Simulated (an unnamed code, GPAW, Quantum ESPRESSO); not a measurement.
# Photoemission of NH2 on a SiC sheet in every 8 sites, part 3 of 9

Wanted: the XPS lines and the band structure of NH2 on a SiC sheet in every 8 sites.

unnamed code, Quantum ESPRESSO 7.5 and GPAW 26.7.0; DFT, PBE, plane-wave PAW, default files, scalar-relativistic (the session's first sound run).

So far, gap on the path (eV): step 2 (the plain sheet) 2.55.

## 4. Bands, DOS and potential

The main run: bands along the zone's path, the projected DOS and the planar potential. The cell holds 4 small cells, so the bands are unfolded.

Contents of input.yaml:

```yaml
crystal:
  lattice:
    - [6.19, 0.0, 0.0]
    - [-3.095, 5.3606972494, 0.0]
    - [0.0, 0.0, 16.401731504]
  atoms:
    - { symbol: H, position: [0.6641335773, 0.0743631765, 0.5785133329], spin: 0.3 }
    - { symbol: H, position: [0.9303454221, 0.3385703748, 0.5784765005], spin: 0.3 }
    - { symbol: "N", position: [0.8430575263, 0.1595571681, 0.5566765962], spin: 0.3 }
    - { symbol: C, position: [0.8412276933, 0.1612409302, 0.4650222528], spin: 0.3 }
    - { symbol: C, position: [0.3421491835, 0.6602473419, 0.4244730476] }
    - { symbol: Si, position: [0.1753688399, 0.8271731641, 0.4236654769] }
    - { symbol: Si, position: [0.6776764888, 0.3248353179, 0.4185520431], spin: 0.3 }
    - { symbol: C, position: [0.8425291508, 0.66027843, 0.4219477758] }
    - { symbol: C, position: [0.3422157555, 0.1600024659, 0.4219316479] }
    - { symbol: Si, position: [0.6778836216, 0.8296834267, 0.4230444582], spin: 0.3 }
    - { symbol: Si, position: [0.172517249, 0.3244442229, 0.4228319331], spin: 0.3 }
magnetization:
  spin_polarized: true
kpoints:
  mp_grid: { grid: [12, 12, 1] }
scf:
  occupations: { method: fermi_dirac, width: 0.03 }
  n_extra_bands: 12
hamiltonian:
  xc: pbe
  pseudopotentials: { kind: paw }
output:
  forces: true
  write_potential: true
  volumetric_format: []
  efg: { contact_densities: true }
  dos:
    projected: true
    de: 0.05
    e_range: [-30, 12]
    method: { smearing: { sigma: 0.15, scheme: gaussian } }
  eigenstates:
    kpoints:
      - [-0.33333333, -0.33333333, 0.0]
      - [-0.375, -0.375, 0.0]
      - [-0.41666667, -0.41666667, 0.0]
      - [-0.45833333, -0.45833333, 0.0]
      - [0.5, 0.5, 0.0]
      - [0.45833333, 0.45833333, 0.0]
      # [... 29 more points ...]
      - [-0.25, 0.5, 0.0]
      - [-0.29166667, -0.41666667, 0.0]
    e_range: [-10.0, 5.0]
    unfold: { supercell_matrix: [[2, 0, 0], [0, 2, 0], [0, 0, 1]] }
efield:
  axis: 3
  dipole_correction: true
```

The run is started by

```bash
$ dft run input.yaml --threads 8 --pin off --max-ram 22528MiB --backend cpu --events-out ev --progress --plain --runs-dir out
```

Numbers of over 12 decimals in the logs are rounded to 6 here.

The program printed:

```text
[...]
Crystal: 11 atoms, lattice volume = 544.254 Å³
Basis set: ecut = 420 eV, 10717 PW (Γ), exchange–correlation on 90×90×240 points (8 copies of the dense FFT grid, shifted against one another)
Bands: 32, of which v1, the nominal top of the filled ones, is band 20 counted from 1 (19 counted from 0)
Symmetry: 1 space group operations
k-points: 74 of 144 (time reversal used)
[...]
Starting moments: Σ|m| = 2.1 μB on 7 of 11 sites
[...]
SCF iter   1: F=—  HF=-3969.886324 eV  |F-HF|=—  |Δ(HF+E_count)|=         —  Δρ=3.82e-2 (↑3.39e-2 ↓3.82e-2)  dr2=3.84e1  dr2_m=2.08e-1  M=0.856 μB ∫|m|=0.886 μB  β_m=0.30  ethr=3.10e-3  p=-0.000 e·Å  D=-5.03e-7 V/Å  ΔV_dip=0.00 eV  dr2_dipole=4.00e-2  V_vac-E_F(+/−)=6.00/6.00 eV  ⟨swp⟩=10.6  Hψ=32103  notcnv=0  defer=5
[...]
SCF iter  17: F=-3958.977361 eV  HF=-3958.977361 eV  |F-HF|=1.06e-9  |Δ(HF+E_count)|=   5.91e-9  Δρ=2.22e-7 (↑2.22e-7 ↓1.84e-7)  dr2=5.40e-10  dr2_m=1.24e-10  M=0.965 μB ∫|m|=1.007 μB  ethr=1.13e-11  p=0.107 e·Å  D=3.55e-2 V/Å  ΔV_dip=-0.58 eV  dr2_dipole=4.12e-14  V_vac-E_F(+/−)=3.34/3.92 eV  ⟨swp⟩=10.1  Hψ=28237  notcnv=0
SCF 1 converged in 17 iterations: F = -3958.977361 eV  dr2 = 5.40e-10
[...]
efield: sawtooth ramp at fractional position 0.9485 (kept from the solve that this one continues, or follows in the run), width 0.1000; the density the first Hamiltonian is built on has a dipole p = 0.107 e·Å; the dipole correction subtracts the counter field D = 3.55e-2 V/Å, which shifts the + side's vacuum level by -0.58 eV against the − side's; the planar-averaged density in the ramp window peaks in size at 2.9e-6 e/Å³
SCF converged after 17 iterations
Magnetization: 0.9645 μB (19.9823 up, 19.0177 down)
Absolute magnetization: 1.0085 μB (∫|ρ↑−ρ↓|, with the PAW one-centre terms)
[...]
Per-site moments (μB) at R_I (Å): [(-0.000142398, 0.422477), (-0.000153515, 0.422472), (0.021887, 0.422472), (0.010337, 0.620156), (-0.000120781, 0.737941), (0.021374, 0.736076), (0.032481, 0.742153), (0.00233787, 0.736097), (0.00248845, 0.736076), (0.029539, 0.738744), (0.030025, 0.738936)]
Free energy (F): -3958.977361 eV
[...]
Internal energy: -3958.974964 eV  (E = F + TS)
E sigma→0 (E₀):  -3958.976163 eV
Entropy (-TS):   -0.002397 eV (-0.218 meV/atom)
Fermi energy:    -1.097288 eV
Dipole field:    D = 0.035498 V/Å  (p = 0.106769 e·Å, saw-weighted, corrected)
Work function:   Φ+ = 3.3359 eV   Φ− = 3.9181 eV
[...]
--- Forces (eV/Å), atoms counted from 1 ---
  atom   1  H      0.00233553     0.00019222     0.00217938
  atom   2  H     -0.00015156    -0.00204087     0.00175379
  atom   3  N     -0.00165569    -0.00013090     0.00845741
  atom   4  C     -0.00032634    -0.00050373     0.00593937
  atom   5  C     -0.00185916     0.00111694     0.00352035
  atom   6  Si    -0.00173188     0.00102832    -0.00303702
  atom   7  Si    -0.01099907     0.00547988    -0.00775522
  atom   8  C      0.00065468     0.00021433     0.00152278
  atom   9  C      0.00087416    -0.00048612    -0.00043626
  atom  10  Si     0.00340182    -0.00526015    -0.00652653
  atom  11  Si     0.00945064     0.00039375    -0.00564133
  max |Σ_I F_I| component: 2.33e-5 eV/Å
[...]
atom   1  H  V_zz =    +3.547420   η = 0.1468   by run symmetry: allowed
            electrostatic potential = -30.938132 V   contact ρ = 3.213589 e/Å³   contact ρ_s (e/Å³): all electrons -0.004047, valence -0.004049
  atom   2  H  V_zz =    +3.547654   η = 0.1469   by run symmetry: allowed
[...]
atom   3  N  V_zz =    -9.462873   η = 0.2855   by run symmetry: allowed
[...]
atom   4  C  V_zz =    +2.419095   η = 0.1337   by run symmetry: allowed
[...]
atom   5  C  V_zz =    +0.902664   η = 0.6490   by run symmetry: allowed
[...]
atom   6  Si V_zz =    +9.722197   η = 0.0274   by run symmetry: allowed
[...]
atom   7  Si V_zz =    +7.903297   η = 0.2985   by run symmetry: allowed
[...]
atom   8  C  V_zz =    +0.869609   η = 0.6023   by run symmetry: allowed
[...]
atom   9  C  V_zz =    +0.871954   η = 0.6061   by run symmetry: allowed
[...]
atom  10  Si V_zz =    +8.209252   η = 0.3526   by run symmetry: allowed
[...]
atom  11  Si V_zz =    +8.151578   η = 0.3535   by run symmetry: allowed
[...]
--- Band table (eV; the first three rows and the last of 148) ---
  k-point 0 ↑: bands = [... 16 lower, -3.2570, -3.2143, -2.9302, -1.2970, -0.2619, -0.1880, 0.2012, 0.6511, ... 8 higher]
  k-point 1 ↑: bands = [... 16 lower, -3.3085, -3.2459, -2.9671, -1.2952, -0.2666, -0.1679, 0.3013, 0.7208, ... 8 higher]
  k-point 2 ↑: bands = [... 16 lower, -3.5315, -3.2549, -3.0510, -1.3436, -0.1977, -0.0844, 0.5498, 0.9160, ... 8 higher]
  k-point 73 ↓: bands = [... 16 lower, -4.5197, -3.6422, -3.1889, -1.0456, 0.8336, 1.0687, 1.5355, 2.0381, ... 8 higher]
```

Elapsed: 2 min, on 8 threads of Arm Neoverse V1, shared host; peak memory 2.6 GiB.

Numbers from this step:

| Property | Result |
| --- | --- |
| free energy | -3958.9774 eV |
| energy at zero smearing | -3958.9762 eV |
| smearing term TS | 0.002397 eV |
| Fermi energy | -1.097 eV |
| magnetization | 0.9645 μB |
| absolute magnetization | 1.008 μB |
| zero of energy | Fermi level |
| share of occupied states in no projected shell | 0.0109 of the occupied states in the window |
| DOS at the Fermi level | 1.154 states/eV/cell |
| work function, upper face | 3.336 eV |
| work function, lower face | 3.918 eV |

A(k,E), total, spin up over k along the path and E. Zero: Fermi level.

Ten even steps from '_' (0.04 eV⁻¹) to '@' (1.84 eV⁻¹), each cell a mean:
```
::::::--====**@@%%++==++**++++**@@@@**==--__________::::::::
....____::==++==**%%%%%%%%%%%%%%%%##**::________....::......
____....::--==++==--==========----==++++....____..--..______
__________......::==--::----::--==----==**++====--....______
____..::::......::..--========::........::--::::....________
..--==::__________::::::::::::::..____..::::--==----==--::..
++--________________________________________..........::==++
----::..____________..........__________..........::::------
____....____________________________________________________
______________________......__________________..____________
....::--::......::::::::::::--::::::......--========--::....
::::....::::::........==++++--..______::==::....____....::::
____......::--::..--##==----++++====**++::::::....__________
________..::--##@@%%::......::++##**==--::::----::..________
__________::--==++==++++++++++==++::....::::::::::--..______
______..==--::==..................==::__________..--::______
....::==::--==____________________..--..____________::==....
==++==::----..________________________--..____________::++++
....::==--____________..__....________..::::..........__....
----::..__......______........________..::::::::::::::------
==----::::..........____________........::::..__..::::----==
::--::......____________________________..::--========----::
```
Columns: k along the path (Å⁻¹) from 0 to 3.20; rows upwards: E (eV) from -9.7 to 4.7.

A(k,E), total, spin dn over k along the path and E. Zero: Fermi level.

Ten even steps from '_' (0.03 eV⁻¹) to '@' (1.79 eV⁻¹), each cell a mean:
```
::....::====**%%@@++==++++++++**@@@@++==--________..::::..::
........::++**++++##%%%%@@@@%%%%**##**::________....::......
______......::====--====--====----==**##==::....::--..______
____..::::::::::------::::::--====--::--****++++--....______
__..==--..______::----++++++==----::....::--====----::....__
++==..______________..::::::::..__________..::--------==++++
----..____....______..........__________........::::::::----
____....____________________________________________________
____________________________________________________________
____________________..::::::..______________......__________
::--------::::::::::::::::::::::::::::..::============----::
..........::......__::++++++--..____..--==::....______......
____....::::==--::++##==----++**==++**==::::::....__________
__________..--**@@@@--::::::--**%%**==----------::..________
__________::--==++--==++++++==--==::....::::::::----..______
______..==--::==..______________..==::..________..----______
....--==::--==____________________..--..____________::==....
++++==::----..________________________--::____________::++++
..::--==::__________..........______....::::::........__....
++==::__............__......__________..--::::::::::::--==++
--------::........______________........::--::....::::------
::::::....______________________________..::--========--::::
```
Columns: k along the path (Å⁻¹) from 0 to 3.20; rows upwards: E (eV) from -9.7 to 4.7.

Peaks of A(k,E) at the labelled points: for each region the eleven nearest the zero at most, each over 6 % of that point's highest, less those above the energy where the solved bands run out; weight and spread sum the levels within three half widths or 0.3 eV, so near peaks share levels. Peaks of the spectral function:

| point | weight on | E (eV) | A (1/eV) | weight near the peak | rms spread of levels (eV) |
| --- | --- | --- | --- | --- | --- |
| K | total | -4.94 | 0.412 | 0.166 | 0.031 |
| K | total | -4.36 | 0.313 | 0.117 | 0.033 |
| K | total | -2.4 | 1.58 | 1.216 | 0.162 |
| K | total | 0.06 | 1.407 | 0.544 | 0 |
| K | total | 0.6 | 2.977 | 1.314 | 0.019 |
| K | total | 1.12 | 2.058 | 0.853 | 0 |
| K | total | 2.12 | 0.384 | 0.123 | 0 |
| K | total | 2.6 | 0.372 | 0.122 | 0 |
| K | total | 3.5 | 0.509 | 0.451 | 0.254 |
| K | total | 3.86 | 0.537 | 0.37 | 0.226 |
| K | total | 4.54 | 1.336 | 0.813 | 0.144 |
| Γ | total | -4.68 | 2.624 | 1.954 | 0.181 |
| Γ | total | -3.38 | 2.253 | 0.946 | 0.02 |
| Γ | total | -2.78 | 3.546 | 1.598 | 0.02 |
| Γ | total | -1.8 | 2.104 | 1.051 | 0.094 |
| Γ | total | -0.2 | 0.573 | 0.214 | 0 |
| Γ | total | 0.4 | 0.581 | 0.271 | 0.201 |
| Γ | total | 0.9 | 0.621 | 0.474 | 0.202 |
| Γ | total | 1.76 | 2.37 | 1.653 | 0.155 |
| Γ | total | 2.72 | 1.984 | 0.97 | 0.096 |
| Γ | total | 3.56 | 4.626 | 3.145 | 0.158 |
| Γ | total | 4.6 | 3.502 | 1.898 | 0.07 |
| M | total | -5.04 | 1.275 | 0.784 | 0.169 |
| M | total | -4.3 | 1.925 | 1.145 | 0.144 |
| M | total | -3.4 | 1.118 | 0.459 | 0.02 |
| M | total | -2.78 | 0.574 | 0.159 | 0.02 |
| M | total | -2.08 | 2.681 | 1.615 | 0.124 |
| M | total | -0.2 | 0.684 | 0.262 | 0 |
| M | total | 0.4 | 0.834 | 0.742 | 0.212 |
| M | total | 0.86 | 1.48 | 0.822 | 0.205 |
| M | total | 1.38 | 1.953 | 1.16 | 0.145 |
| M | total | 2.38 | 2.453 | 1.676 | 0.164 |
| M | total | 3.68 | 0.473 | 0.292 | 0.142 |

The DOS has structure finer than the step of the table below, so its rows give means over 1 eV, whole bins alone (the curve runs from -20.7 to 4.53 eV). Peaks (eV: height): total -18.7: 6.52, -9.2: 5.29, -4.4: 6.26, -2.2: 8.41; C 2p -9.2: 1.74, -5.1: 2.27, -4.4: 3.59, -2.2: 4.58; Si 3p -4.4: 1.91, -0.3: 1.52, 0.3: 1.67, 1.4: 2.14; N 2p -9.2: 1.48, -8.2: 1.00, -5.2: 0.476, -2.2: 1.90; C 2s -18.7: 0.836, -12.2: 2.28, 2.8: 0.591.

The DOS by E, zero at the Fermi level; means over each step; 7 of 8 lines; values in states/eV/cell:

| E (eV) | total | C 2p | Si 3p | N 2p | C 2s | Si 3s | H 1s |
| --- | --- | --- | --- | --- | --- | --- | --- |
| -20 | 0 | 0 | 0 | 0 | 0 | 0 | 0 |
| -19 | 1.86 | 0.119 | 0.0740 | 0.0483 | 0.239 | 0.0322 | 0.372 |
| -18 | 0.139 | 0.00890 | 0.00554 | 0.00356 | 0.0178 | 0.00238 | 0.0279 |
| -17 | 0 | 0 | 0 | 0 | 0 | 0 | 0 |
| -16 | 0 | 0 | 0 | 0 | 0 | 0 | 0 |
| -15 | 0.824 | 0.0326 | 0.0562 | 0.0131 | 0.349 | 0.332 | 0.0100 |
| -14 | 1.99 | 0.125 | 0.342 | 0.0393 | 0.814 | 0.588 | 0.0250 |
| -13 | 2.53 | 0.166 | 0.590 | 0.114 | 1.08 | 0.448 | 0.0530 |
| -12 | 2.65 | 0.0757 | 0.771 | 0.120 | 1.36 | 0.223 | 0.0444 |
| -11 | 0.00425 | 3.1e-5 | 0.00138 | 2.7e-4 | 0.00232 | 6.3e-5 | 9.1e-5 |
| -10 | 0.354 | 0.128 | 0.0320 | 0.0854 | 0.00702 | 0.0628 | 0.0340 |
| -9 | 3.92 | 1.42 | 0.273 | 0.942 | 0.116 | 0.765 | 0.350 |
| -8 | 3.03 | 1.12 | 0.302 | 0.685 | 0.139 | 0.512 | 0.240 |
| -7 | 2.41 | 1.14 | 0.448 | 0.303 | 0.156 | 0.259 | 0.0722 |
| -6 | 2.48 | 1.36 | 0.604 | 0.154 | 0.120 | 0.187 | 0.0305 |
| -5 | 3.77 | 2.12 | 1.01 | 0.307 | 0.0922 | 0.138 | 0.0307 |
| -4 | 5.23 | 3.17 | 1.58 | 0.187 | 0.0547 | 0.104 | 0.0537 |
| -3 | 3.03 | 1.82 | 0.818 | 0.233 | 0.0127 | 0.0385 | 0.0219 |
| -2 | 3.78 | 1.96 | 0.645 | 0.918 | 0.0124 | 0.0530 | 0.0158 |
| -1 | 0.162 | 0.0176 | 0.117 | 0.00950 | 0.00582 | 0.00326 | 7.0e-4 |
| 0 | 1.75 | 0.223 | 1.22 | 0.0925 | 0.0659 | 0.0452 | 0.00735 |
| 1 | 2.18 | 0.370 | 1.28 | 0.0344 | 0.0719 | 0.164 | 0.0340 |
| 2 | 3.52 | 0.561 | 1.19 | 0.0418 | 0.263 | 0.448 | 0.188 |
| 3 | 5.06 | 0.729 | 1.23 | 0.0486 | 0.498 | 0.689 | 0.254 |
| 4 | 6.08 | 0.609 | 0.904 | 0.0675 | 0.272 | 0.543 | 0.220 |

Sums over each group's atoms; a table of it gives point samples, which can step over narrow peaks. DOS of the group against E, zero at the Fermi level; 7 of 11 lines; values in states/eV:

| E (eV) | next shell: C 2p | centre: Si 3p | centre: N 2p | centre: C 2p | next shell: C 2s | centre: Si 3s | far: Si 3p |
| --- | --- | --- | --- | --- | --- | --- | --- |
| -20 | 0 | 0 | 0 | 0 | 0 | 0 | 0 |
| -19 | 0.00129 | 0.0271 | 0.0183 | 0.0435 | 9.6e-4 | 0.0120 | 6.8e-4 |
| -18 | 0 | 0 | 0 | 0 | 0 | 0 | 0 |
| -17 | 0 | 0 | 0 | 0 | 0 | 0 | 0 |
| -16 | 0 | 0 | 0 | 0 | 0 | 0 | 0 |
| -15 | 0.00348 | 0.0141 | 0.00842 | 0.0135 | 0.199 | 0.161 | 0.00396 |
| -14 | 0.0688 | 0.254 | 0.0279 | 0.0450 | 0.681 | 0.362 | 0.0758 |
| -13 | 0.112 | 0.428 | 0.105 | 0.0597 | 0.780 | 0.349 | 0.155 |
| -12 | 0.0487 | 0.703 | 0.148 | 0.0295 | 1.51 | 0.212 | 0.339 |
| -11 | 0 | 0 | 0 | 0 | 0 | 0 | 0 |
| -10 | 0.00898 | 0.00340 | 0.0102 | 0.00878 | 6.1e-4 | 0.00855 | 0.00132 |
| -9 | 0.964 | 0.232 | 1.06 | 0.564 | 0.0954 | 0.602 | 0.0632 |
| -8 | 0.824 | 0.236 | 0.796 | 0.305 | 0.127 | 0.458 | 0.0782 |
| -7 | 0.711 | 0.348 | 0.269 | 0.445 | 0.136 | 0.198 | 0.106 |
| -6 | 1.03 | 0.457 | 0.127 | 0.288 | 0.0885 | 0.142 | 0.144 |
| -5 | 1.60 | 0.728 | 0.365 | 0.484 | 0.0812 | 0.0935 | 0.192 |
| -4 | 2.72 | 1.06 | 0.122 | 0.502 | 0.0529 | 0.0963 | 0.636 |
| -3 | 1.39 | 0.474 | 0.0450 | 0.223 | 0.00736 | 0.0198 | 0.189 |
| -2 | 2.31 | 0.724 | 1.18 | 0.380 | 0.00875 | 0.0560 | 0.0119 |
| -1 | 3.2e-4 | 0.00219 | 2.0e-4 | 3.2e-6 | 1.4e-5 | 6.2e-5 | 4.0e-4 |
| 0 | 0.180 | 0.730 | 0.0653 | 0.00203 | 0.00487 | 0.0286 | 0.132 |
| 1 | 0.403 | 1.37 | 0.0397 | 0.0443 | 0.0402 | 0.176 | 0.139 |
| 2 | 0.415 | 0.675 | 0.0388 | 0.146 | 0.143 | 0.366 | 0.324 |
| 3 | 0.606 | 0.742 | 0.0519 | 0.160 | 0.483 | 0.485 | 0.580 |
| 4 | 0.424 | 0.718 | 0.0818 | 0.115 | 0.239 | 0.351 | 0.163 |

This run's widths, added to any smearing of the DOS itself: Gaussian 0.45 eV, Lorentzian 0.05 eV. Intensity against binding energy, zero at the Fermi level; values in % of the maximum within 13 eV:

| binding energy (eV) | 21.2 eV | 60 eV | 100 eV | 1486.7 eV | 8047.8 eV |
| --- | --- | --- | --- | --- | --- |
| -1 | 0.158 | 0.159 | 0.183 | 0.119 | 0.0986 |
| 0 | 4.28 | 5.76 | 8.24 | 7.54 | 5.19 |
| 1 | 1.05 | 1.21 | 1.49 | 1.00 | 0.673 |
| 2 | 75.7 | 75.5 | 75.0 | 22.2 | 15.3 |
| 3 | 38.1 | 26.8 | 28.8 | 11.9 | 7.21 |
| 4 | 67.1 | 45.6 | 50.4 | 26.1 | 18.9 |
| 5 | 51.3 | 41.8 | 44.9 | 24.7 | 22.5 |
| 6 | 32.1 | 25.1 | 28.0 | 22.9 | 26.2 |
| 7 | 34.2 | 30.9 | 33.2 | 27.7 | 34.7 |
| 8 | 51.5 | 52.2 | 52.3 | 43.1 | 62.8 |
| 9 | 69.3 | 70.1 | 69.3 | 59.7 | 91.3 |
| 10 | 4.10 | 4.18 | 4.17 | 3.50 | 5.17 |
| 11 | 0.286 | 0.630 | 0.857 | 1.13 | 1.22 |
| 12 | - | 31.8 | 52.7 | 81.3 | 77.1 |
| 13 | - | 26.3 | 42.5 | 75.1 | 85.3 |
| 14 | - | 17.7 | 30.4 | 69.1 | 88.7 |
| 15 | - | 6.93 | 12.1 | 31.7 | 43.5 |
| 16 | - | 0.211 | 0.333 | 0.604 | 0.726 |
| 17 | - | 0.220 | 0.348 | 0.492 | 0.499 |
| 18 | - | 2.09 | 3.44 | 4.27 | 3.65 |
| 19 | - | 35.3 | 58.1 | 71.7 | 60.6 |
| 20 | - | 0.281 | 0.454 | 0.569 | 0.503 |

(Continued in part 4 of 9.)

[Logs are printed without paths, hosts, clocks, repeated set-up lines and the standing remarks that a program may print on its own settings, such as how far it seeks lower states.]

[Hosts, paths, dates, database ids (printed as entryN), source tags and the programs' standing remarks are cut or masked in the printed files.]

[Maps of the electrostatic potential energy from the unnamed code leave out the sawtooth potential of an applied field or a dipole correction, so their vacuum need not be flat; work functions include it.]
